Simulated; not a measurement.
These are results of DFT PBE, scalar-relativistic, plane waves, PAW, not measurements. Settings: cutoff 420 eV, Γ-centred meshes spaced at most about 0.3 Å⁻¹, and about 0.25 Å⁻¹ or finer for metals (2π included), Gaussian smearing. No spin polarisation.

Temperature and zero-point effects are left out.

Question: Order these relaxed structures of Zn3Cd2O5 by energy, lowest first, with the energy over the lowest of them.
A.

```
CELL_PARAMETERS angstrom
-1.69130 8.67650 2.37265
1.69130 -8.67650 2.37265
1.69130 8.67650 -2.37265
ATOMIC_POSITIONS crystal
Zn 0.78539 0.87679 0.90861
Zn 0.37680 0.87680 0.50000
Zn 0.96818 0.87679 0.09139
Cd 0.58048 0.88552 0.69497
Cd 0.19055 0.88552 0.30503
O 0.89532 0.08565 0.80967
O 0.55568 0.14490 0.41078
O 0.14102 0.14102 0.00000
O 0.73411 0.14490 0.58922
O 0.27599 0.08565 0.19033
```

B.

```
CELL_PARAMETERS angstrom
-1.62256 1.62256 11.08573
1.62256 -1.62256 11.08573
1.62256 1.62256 -11.08573
ATOMIC_POSITIONS crystal
Zn 0.59208 0.59208 0.00000
Zn 0.00000 0.00000 0.00000
Zn 0.40792 0.40792 0.00000
Cd 0.80504 0.80504 0.00000
Cd 0.19496 0.19496 0.00000
O 0.69050 0.69050 0.00000
O 0.09094 0.09094 0.00000
O 0.50000 0.50000 0.00000
O 0.90905 0.90905 0.00000
O 0.30950 0.30950 0.00000
```

Answer: A (0 meV/atom), B (108 meV/atom). Forms: A Imm2; B I4/mmm. Counting O atoms around Cd and Zn (those within 1.25 times the shortest such distance or 1.15 times the sum of covalent radii, 1.27 where that leaves under three; a plus sign parts nearer from farther groups; a slash parts the counts of unlike sites): A has Zn 4, Cd 4; B has Zn 2+4/6, Cd 5+1. Origin: A, invented, then shaken at random and relaxed again; B, invented. Shaken at random and relaxed again, B falls into A, 108 meV/atom lower, so it is a saddle point or a shallow minimum.

Cells without such a test can be saddle points. Some structure types and database cells were kept out of the candidates from the start, so a known form may be missing.
